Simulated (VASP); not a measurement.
# Ta₂N: molecular dynamics with a thermostat, by thermostat

Ta₂N, P-3m1 (no. 164), 225 atoms in the cell. PBE, molecular dynamics; PAW potentials Ta, N (PBE set).

| Thermostat | Mean temperature (K) | Standard error of the mean temperature (K) | Relative fluctuation of the kinetic energy | Canonical value of that fluctuation | Heat capacity from energy fluctuations (kB/atom) |
|---|---|---|---|---|---|
| none (NVE) | 251 | 0.0 | – | – | – |
| Nose-Hoover chain of 5, period 100 steps | 495 | 2.7 | 0.055 | 0.055 | 3.02 |
| Andersen, probability 0.01 | 497 | 4.9 | 0.055 | 0.055 | 3.18 |
| Langevin, friction 10/ps | 495 | 1.0 | 0.053 | 0.054 | 2.93 |
| Nose-Hoover, SMASS 0.1 | 500 | 0.0 | 0.055 | 0.055 | 3.98 |
| Langevin, friction 5/ps | 494 | 1.4 | 0.053 | 0.054 | 2.96 |

Limits: the forces come from a machine-learned force field (ML_FF) trained on 18 atoms, 3x2x3 mesh in a run that isn't shown, not from a calculation at each step; rows 2, 3, 4, 5, 6: the nuclei move classically: heat capacities belong near 3 kB/atom at any temperature, so values far from it show a badly sampled run, and the expansion is too large well below the Debye temperature.

## Input of the first row

INCAR:
```
SYSTEM = Ta2N
ML_LMLFF = .TRUE.
ML_MODE = run
IBRION = 0
ISYM = 0
ML_OUTBLOCK = 10
TEBEG = 500
TEEND = 500
MDALGO = 1
ANDERSEN_PROB = 0.0
ISIF = 2
NSW = 20000
POTIM = 1.0
RANDOM_SEED = 799411 0 0
```

KPOINTS:
```
k-points
0
Gamma
  1 1 1
```

POSCAR:
```
Ta2N
1.0
   15.5643075300      0.0000000000      0.0000000000
   -7.7821537650     13.4790857130      0.0000000000
    0.0000000000      0.0000000000     14.6095230000
Ta N
150 75
Direct
    0.0666666667      0.1333333333      0.0849036667
    0.0666666667      0.1333333333      0.4182370000
    0.0666666667      0.1333333333      0.7515703333
    0.0666666667      0.3333333333      0.0849036667
    0.0666666667      0.3333333333      0.4182370000
    0.0666666667      0.3333333333      0.7515703333
    0.0666666667      0.5333333333      0.0849036667
    0.0666666667      0.5333333333      0.4182370000
    0.0666666667      0.5333333333      0.7515703333
    0.0666666667      0.7333333333      0.0849036667
    0.0666666667      0.7333333333      0.4182370000
    0.0666666667      0.7333333333      0.7515703333
    0.0666666667      0.9333333333      0.0849036667
    0.0666666667      0.9333333333      0.4182370000
    0.0666666667      0.9333333333      0.7515703333
    0.2666666667      0.1333333333      0.0849036667
    0.2666666667      0.1333333333      0.4182370000
    0.2666666667      0.1333333333      0.7515703333
    0.2666666667      0.3333333333      0.0849036667
    0.2666666667      0.3333333333      0.4182370000
    0.2666666667      0.3333333333      0.7515703333
    0.2666666667      0.5333333333      0.0849036667
    0.2666666667      0.5333333333      0.4182370000
    0.2666666667      0.5333333333      0.7515703333
    0.2666666667      0.7333333333      0.0849036667
    0.2666666667      0.7333333333      0.4182370000
    0.2666666667      0.7333333333      0.7515703333
    0.2666666667      0.9333333333      0.0849036667
    0.2666666667      0.9333333333      0.4182370000
    0.2666666667      0.9333333333      0.7515703333
    0.4666666667      0.1333333333      0.0849036667
    0.4666666667      0.1333333333      0.4182370000
    0.4666666667      0.1333333333      0.7515703333
    0.4666666667      0.3333333333      0.0849036667
    0.4666666667      0.3333333333      0.4182370000
    0.4666666667      0.3333333333      0.7515703333
    0.4666666667      0.5333333333      0.0849036667
    0.4666666667      0.5333333333      0.4182370000
    0.4666666667      0.5333333333      0.7515703333
    0.4666666667      0.7333333333      0.0849036667
    0.4666666667      0.7333333333      0.4182370000
    0.4666666667      0.7333333333      0.7515703333
    0.4666666667      0.9333333333      0.0849036667
    0.4666666667      0.9333333333      0.4182370000
    0.4666666667      0.9333333333      0.7515703333
    0.6666666667      0.1333333333      0.0849036667
    0.6666666667      0.1333333333      0.4182370000
    0.6666666667      0.1333333333      0.7515703333
    0.6666666667      0.3333333333      0.0849036667
    0.6666666667      0.3333333333      0.4182370000
    0.6666666667      0.3333333333      0.7515703333
    0.6666666667      0.5333333333      0.0849036667
    0.6666666667      0.5333333333      0.4182370000
    0.6666666667      0.5333333333      0.7515703333
    0.6666666667      0.7333333333      0.0849036667
    0.6666666667      0.7333333333      0.4182370000
    0.6666666667      0.7333333333      0.7515703333
    0.6666666667      0.9333333333      0.0849036667
    0.6666666667      0.9333333333      0.4182370000
    0.6666666667      0.9333333333      0.7515703333
    0.8666666667      0.1333333333      0.0849036667
    0.8666666667      0.1333333333      0.4182370000
    0.8666666667      0.1333333333      0.7515703333
    0.8666666667      0.3333333333      0.0849036667
    0.8666666667      0.3333333333      0.4182370000
    0.8666666667      0.3333333333      0.7515703333
    0.8666666667      0.5333333333      0.0849036667
    0.8666666667      0.5333333333      0.4182370000
    0.8666666667      0.5333333333      0.7515703333
[... 104 lines left out ...]
    0.2000000000      0.4000000000      0.6666666667
    0.2000000000      0.6000000000      0.0000000000
    0.2000000000      0.6000000000      0.3333333333
    0.2000000000      0.6000000000      0.6666666667
    0.2000000000      0.8000000000      0.0000000000
    0.2000000000      0.8000000000      0.3333333333
    0.2000000000      0.8000000000      0.6666666667
    0.4000000000      0.0000000000      0.0000000000
    0.4000000000      0.0000000000      0.3333333333
    0.4000000000      0.0000000000      0.6666666667
    0.4000000000      0.2000000000      0.0000000000
    0.4000000000      0.2000000000      0.3333333333
    0.4000000000      0.2000000000      0.6666666667
    0.4000000000      0.4000000000      0.0000000000
    0.4000000000      0.4000000000      0.3333333333
    0.4000000000      0.4000000000      0.6666666667
    0.4000000000      0.6000000000      0.0000000000
    0.4000000000      0.6000000000      0.3333333333
    0.4000000000      0.6000000000      0.6666666667
    0.4000000000      0.8000000000      0.0000000000
    0.4000000000      0.8000000000      0.3333333333
    0.4000000000      0.8000000000      0.6666666667
    0.6000000000      0.0000000000      0.0000000000
    0.6000000000      0.0000000000      0.3333333333
    0.6000000000      0.0000000000      0.6666666667
    0.6000000000      0.2000000000      0.0000000000
    0.6000000000      0.2000000000      0.3333333333
    0.6000000000      0.2000000000      0.6666666667
    0.6000000000      0.4000000000      0.0000000000
    0.6000000000      0.4000000000      0.3333333333
    0.6000000000      0.4000000000      0.6666666667
    0.6000000000      0.6000000000      0.0000000000
    0.6000000000      0.6000000000      0.3333333333
    0.6000000000      0.6000000000      0.6666666667
    0.6000000000      0.8000000000      0.0000000000
    0.6000000000      0.8000000000      0.3333333333
    0.6000000000      0.8000000000      0.6666666667
    0.8000000000      0.0000000000      0.0000000000
    0.8000000000      0.0000000000      0.3333333333
    0.8000000000      0.0000000000      0.6666666667
    0.8000000000      0.2000000000      0.0000000000
    0.8000000000      0.2000000000      0.3333333333
    0.8000000000      0.2000000000      0.6666666667
    0.8000000000      0.4000000000      0.0000000000
    0.8000000000      0.4000000000      0.3333333333
    0.8000000000      0.4000000000      0.6666666667
    0.8000000000      0.6000000000      0.0000000000
    0.8000000000      0.6000000000      0.3333333333
    0.8000000000      0.6000000000      0.6666666667
    0.8000000000      0.8000000000      0.0000000000
    0.8000000000      0.8000000000      0.3333333333
    0.8000000000      0.8000000000      0.6666666667
```

Commands:
```
cat potpaw_PBE.64/Ta/POTCAR potpaw_PBE.64/N/POTCAR > POTCAR
cp ../ML_FF ML_FF
mpirun -np 8 vasp_std > vasp.out
```

Changes of the last row against the first:
```
- MDALGO = 1
- ANDERSEN_PROB = 0.0
+ MDALGO = 3
+ LANGEVIN_GAMMA = 5 5
```

VASP 6.6.1 took 120 s on 8 cores (AMD EPYC 9R45 (Zen 5)), a shared host.
